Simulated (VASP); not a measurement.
WBr6:

```xyz
7
Lattice="3.0933 1.7859 6.7615 -3.0933 1.7859 6.7615 0.0000 -3.5718 6.7615" Properties=species:S:1:pos:R:3 pbc="T T T"
W     0.0000    0.0000    0.0000
Br   -1.4874    0.8587    5.8553
Br    0.0000   -1.7175    5.8553
Br    1.4874    0.8587    5.8553
Br    1.4874   -0.8587   14.4290
Br   -1.4874   -0.8587   14.4290
Br    0.0000    1.7175   14.4290
```

The cell was built by a generator and needn't be a form met in nature.

| Item | Value |
| --- | --- |
| Program | VASP 6.6.1 |
| Task | relaxation of cell and atoms |
| Functional | PBE |
| Potentials or basis | VASP PAW PBE potentials, release 64 (W_sv, Br) |
| Cutoff | 520 eV |
| k mesh | 3 × 3 × 3 |
| Occupations | gaussian, width 0.15 eV |
| Spin | no spin polarisation |

At the start: pressure 55.4 GPa; volume 32.02 Å³/atom.

Question: Where does the relaxation end?

Answer: Over 17 steps the energy falls by 3006.7 meV/atom and the volume is 53.22 Å³/atom (+66.2 %); space group R-3m (No. 166, to 0.05 Å).

The path:
| step | energy change (eV) | largest force (eV/Å) | pressure (GPa) | volume (Å³) |
| --- | --- | --- | --- | --- |
| 1 | 0.0000 | 16.9161 | 55.44 | 224.11 |
| 2 | -3.1414 | 0.9055 | -1.78 | 806.22 |
| 3 | -3.4633 | 0.2586 | -1.43 | 736.31 |
| 4 | -3.8946 | 0.3103 | -1.65 | 699.17 |
| 5 | -11.3769 | 2.8242 | -3.94 | 418.00 |
| 6 | -16.4649 | 3.6197 | -0.79 | 311.15 |
| 7 | -16.6878 | 2.9056 | 7.99 | 265.28 |
| 8 | -16.9632 | 3.3729 | 2.39 | 288.40 |
| 9 | -16.9939 | 3.2784 | 3.39 | 283.03 |
| 10 | -19.0638 | 1.9942 | -1.02 | 320.28 |
| 11 | -19.5614 | 1.7804 | -2.20 | 342.05 |
| 12 | -20.0094 | 1.6509 | -3.09 | 388.44 |
| 13 | -20.6818 | 1.4675 | 3.39 | 352.31 |
| 14 | -20.9294 | 0.4795 | 0.60 | 363.54 |
| 15 | -20.9296 | 0.4812 | 0.68 | 363.05 |
| 16 | -21.0376 | 0.1313 | 0.31 | 370.28 |
| 17 | -21.0466 | 0.0421 | 0.18 | 372.54 |

Final structure:
```
CELL_PARAMETERS angstrom
3.66575 2.11642 8.00308
-3.66575 2.11642 8.00308
0.00000 -4.23285 8.00308
ATOMIC_POSITIONS crystal
W 0.00000 0.00000 0.00000
Br 0.09969 0.62259 0.09969
Br 0.09969 0.09969 0.62259
Br 0.62259 0.09969 0.09969
Br 0.90031 0.37741 0.90031
Br 0.37741 0.90031 0.90031
Br 0.90031 0.90031 0.37741
```

Caveat: the volume moved by over 15 % at a fixed basis, so the end points are rough.

The PBE cell relaxation behind this (7 atoms in its input) took 11 min on one MPI rank of Intel Xeon Platinum 8559C (Emerald Rapids). The command was `mpirun -np 1 vasp_std > vasp.out`. The host was shared with other jobs, which can slow a run.
